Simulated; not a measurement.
Computed with DFT PBE, scalar-relativistic, plane waves, PAW. All cells share a 420 eV cutoff and Γ-centred k meshes spaced at most about 0.3 Å⁻¹ (about 0.25 or finer for metals, 2π included). No spin polarisation.

These are static total energies at zero pressure.

Compare these two cells of GeCl3, each relaxed at this level.

A.

```cif
data_structure
_symmetry_space_group_name_H-M 'R-3c:H'
_symmetry_Int_Tables_number 167
_cell_length_a 6.4912
_cell_length_b 6.4912
_cell_length_c 17.0359
_cell_angle_alpha 90.000
_cell_angle_beta 90.000
_cell_angle_gamma 120.000
_cell_volume 621.65
loop_
_atom_site_label
_atom_site_type_symbol
_atom_site_symmetry_multiplicity
_atom_site_Wyckoff_symbol
_atom_site_fract_x
_atom_site_fract_y
_atom_site_fract_z
_atom_site_occupancy
Ge1 Ge 6 b 0.00000 0.00000 0.00000 1
Cl1 Cl 18 e 0.37699 0.00000 0.25000 1
```

B.

```cif
data_structure
_symmetry_space_group_name_H-M 'P6_3/mcm'
_symmetry_Int_Tables_number 193
_cell_length_a 6.9577
_cell_length_b 6.9577
_cell_length_c 6.1487
_cell_angle_alpha 90.000
_cell_angle_beta 90.000
_cell_angle_gamma 120.000
_cell_volume 257.78
loop_
_atom_site_label
_atom_site_type_symbol
_atom_site_symmetry_multiplicity
_atom_site_Wyckoff_symbol
_atom_site_fract_x
_atom_site_fract_y
_atom_site_fract_z
_atom_site_occupancy
Ge1 Ge 2 b 0.00000 0.00000 0.00000 1
Cl1 Cl 6 g 0.28091 0.00000 0.25000 1
```

Problem. Which is lower in energy, and by how much?

Solution. B is lower, by 31 meV/atom. A has the AlF3 type, space group R-3c (No. 167), 25.9 Å³/atom and no gap on its mesh; B has space group P6_3/mcm (No. 193), 32.2 Å³/atom and no gap. In A, Ge has 6 Cl at 2.48 Å; Cl has 2 Ge at 2.48 Å. In B, Ge has 6 Cl at 2.49 Å and 2 Ge at 3.07 Å; around Cl lie 2 Ge at 2.49 Å. Both come from invented guesses.

Weakly bound directions are ill-defined at this level, which has no dispersion term (P6_3/mcm), and this can change margins and order among such cells. Cells relaxed within their symmetry can be saddle points.
